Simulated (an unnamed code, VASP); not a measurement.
# One calculation of Zn2SnN2, two programs

The input INCAR:

```
  ALGO = Normal
  EDIFF = 1E-6
  ENCUT = 520
  GGA = PE
  ISIF = 2
  ISMEAR = 0
  LASPH = T
  LCHARG = T
  LELF = T
  LREAL = F
  LVHAR = T
  LWAVE = F
  NBANDS = 32
  NELM = 100
  PREC = Accurate
  SIGMA = 0.1
```

Contents of KPOINTS:

```
k-points
0
Gamma
  6 6 6
```

POSCAR

```
Zn2SnN2
1.0
   -1.8951336900      1.8951336900      5.0642573300
    1.8951336900     -1.8951336900      5.0642573300
    1.8951336900      1.8951336900     -5.0642573300
Zn Sn N
2 1 2
Direct
    0.7500000000      0.2500000000      0.5000000000
    0.2500000000      0.7500000000      0.5000000000
    0.0000000000      0.0000000000      0.0000000000
    0.3750000000      0.3750000000      0.0000000000
    0.6250000000      0.6250000000      0.0000000000
```

Input for the unnamed code:

```yaml
crystal:
  lattice:
    - [-1.89513369, 1.89513369, 5.06425733]
    - [1.89513369, -1.89513369, 5.06425733]
    - [1.89513369, 1.89513369, -5.06425733]
  atoms:
    - { symbol: Zn, position: [0.75, 0.25, 0.5] }
    - { symbol: Zn, position: [0.25, 0.75, 0.5] }
    - { symbol: Sn, position: [0.0, 0.0, 0.0] }
    - { symbol: "N", position: [0.375, 0.375, 0.0] }
    - { symbol: "N", position: [0.625, 0.625, 0.0] }
basis:
  ecutwfc: 420
kpoints:
  mp_grid: { grid: [6, 6, 6] }
hamiltonian:
  xc: pbe
scf:
  occupations: { method: gaussian, width: 0.1 }
  lower_state_search: "off"
output:
  forces: true
  stress: true
  eigenvalues: true
```

Change from the starting cell: species swapped into the HoFe2B2 type (I4/mmm, No. 139).

Alike in both runs: task single point; functional PBE; k mesh 6 × 6 × 6; occupations gaussian, width 0.1 eV; no spin polarisation.

|  | VASP | unnamed code |
| --- | --- | --- |
| version | VASP 6.6.1 | unnamed code |
| potentials or method | VASP PAW PBE potentials, release 64 (Zn, Sn_d, N) | scalar-relativistic, plane waves, PAW |
| plane-wave cutoff (eV) | 520 | 420 |
| valence electrons in the cell | 48 | 48 |

VASP gave:

* gap on the k mesh at the Fermi level (eV): none
* pressure (GPa): -7.3
* largest component of the traceless stress (GPa): 7.87
* rms of the force components (eV/Å): 0.550

Task: Estimate the unnamed code's values.

Result: gap on the k mesh at the Fermi level (eV): none; pressure (GPa): -7.5; largest component of the traceless stress (GPa): 7.91; rms of the force components (eV/Å): 0.564.

Atom by atom the forces differ by 0.013 eV/Å (rms over components). A gap of «none» marks a metal or a gap that the smearing closes. With one functional, cell and mesh, what is left measures potentials, basis and numerics.

Caveats: the k mesh is coarse (spacing up to 0.39 Å⁻¹), so the values aren't converged; forces of over 1 eV/Å show positions far from the minimum, so gaps and moduli don't describe the material at rest.

Cost of the runs:

|  | unnamed code | VASP |
| --- | --- | --- |
| wall time | 4.2 s | not given |
| run on | 1 thread | 1 core |
| processor | Intel Xeon Platinum 8259CL (Skylake/Cascade Lake) | AMD EPYC 7R13 |
| launch command | `dft run input.yaml --threads 1 --pin off --max-ram 2560MiB --backend cpu --events-out ev --progress --plain --runs-dir out` | `mpirun -np 1 vasp_std > vasp.out` |

Each run was timed once on a shared host, so it is rough. A run may also have computed things that aren't shown. The unnamed code was a development build.
